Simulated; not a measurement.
The system is GaBi.

```
CELL_PARAMETERS angstrom
0.00000 2.99922 2.99922
2.99922 0.00000 2.99922
2.99922 2.99922 0.00000
ATOMIC_POSITIONS crystal
Ga 0.00000 0.00000 0.00000
Bi 0.50000 0.50000 0.50000
```

The cell was built by a generator and needn't be a form met in nature.

* Program: an electronic-structure code
* Task: relaxation of cell and atoms
* Functional: RPBE
* Potentials or basis: built-in PAW
* Cutoff: 420 eV (not typed: the program's choice for these potentials)
* k mesh: 8 × 8 × 8
* Occupations: fermi-dirac, width 0.05 eV
* Spin: no spin polarisation

At the start: volume 26.98 Å³/atom.

Question: Where does the relaxation end?

Answer: It ends after 4 steps and the volume is 27.85 Å³/atom (+3.2 %); space group Fm-3m (No. 225, to 0.05 Å).

Step by step:
| step | energy change (eV) | largest force (eV/Å) | volume (Å³) |
| --- | --- | --- | --- |
| 1 | 0.0000 | 0.0000 | 53.96 |
| 2 | -0.0065 | 0.0000 | 56.18 |
| 3 | -0.0072 | 0.0000 | 55.70 |
| 4 | -0.0076 | 0.0000 | 55.70 |

Final structure:
```
Ga Bi
1.0
     0.00000    3.03121    3.03121
     3.03121    0.00000    3.03121
     3.03121    3.03121    0.00000
Ga Bi
1 1
Direct
  0.00000 0.00000 0.00000
  0.50000 0.50000 0.50000
```

Caveat: the plane-wave basis is chosen anew once the cell has moved, so the energies of steps on either side of that aren't comparable; the PAW data sets come from PBE, with cores solved anew for the run's functional, which leaves a small shift of forces and pressure.

Run time: a run of the RPBE cell relaxation behind this (2 atoms in its input) took 4.1 s of wall time on 2 threads of Arm Neoverse V2, with a peak memory of 0.33 GiB. Command: `dft run input.yaml --threads 2 --pin off --max-ram 5632MiB --backend cpu --events-out ev --progress --plain --runs-dir out`. The host was shared with other jobs. The program was a development build.
